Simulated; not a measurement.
What a trial cell of CrF₃ relaxes into

Computed with DFT PBE, scalar-relativistic, plane waves, PAW. Cutoff 420 eV, Γ-centred k mesh, Gaussian smearing, collinear spin, first started from parallel moments.

The start puts CrF₃ on the Cu3Au (L1_2) structure type (Pm-3m, No. 221), with Cr in place of Au, F in place of Cu, at a guessed volume.

```xyz
4
Lattice="3.5784 0.0000 0.0000 0.0000 3.5784 0.0000 0.0000 0.0000 3.5784" Properties=species:S:1:pos:R:3 pbc="T T T"
Cr    0.0000    0.0000    0.0000
F     0.0000    1.7892    1.7892
F     1.7892    0.0000    1.7892
F     1.7892    1.7892    0.0000
```

Steps on the 6×6×6 mesh (4 atoms). 8 of 8 steps are shown, and the free energy counts from the last. Trial steps that were taken back and renewals of the plane-wave basis can be among the rows.

| step | ΔF (meV/atom) | V (Å³/atom) | P (GPa) |
| --- | --- | --- | --- |
| 1 | 145.3 | 11.46 | -16.53 |
| 2 | 12.7 | 9.86 | -6.65 |
| 3 | -1.5 | 9.02 | 4.40 |
| 4 | -3.0 | 9.34 | -0.49 |
| 5 | -3.3 | 9.30 | 0.00 |
| 6 | 0.4 | 9.30 | -1.11 |
| 7 | -0.3 | 9.22 | 0.07 |
| 8 | 0.0 | 9.22 | -0.02 |

A final relaxation ran on a 14×14×14 mesh. The relaxed crystal, Pm-3m (No. 221):

```
Cr F
1.0
     3.32953    0.00000    0.00000
     0.00000    3.32953    0.00000
     0.00000    0.00000    3.32953
Cr F
1 3
Direct
  0.00000 0.00000 0.00000
  0.00000 0.50000 0.50000
  0.50000 0.00000 0.50000
  0.50000 0.50000 0.00000
```

```yaml
Volume_per_atom: 9.23 Å³
Density: 4.90 g/cm³
Energy_over_the_elements: -1.33 eV/atom
Gap_on_the_14×14×14_mesh: 0 eV (a metal)
Net_moment_per_atom: 0.75 μB
Largest_site_moment: 2.98 μB
```

Energies over the elements count from the elements' standard structures at the same level (F₂ as a molecule), with no empirical corrections.

The final run used a 14×14×14 mesh on its 4-atom cell and 0.10 eV smearing. For metals, differences of a few meV/atom aren't resolved.

A structure relaxed within its symmetry needn't be a true minimum.

Cost: 3 runs of about 1.2 core-minutes in all, on Arm Neoverse V1 (shared hosts).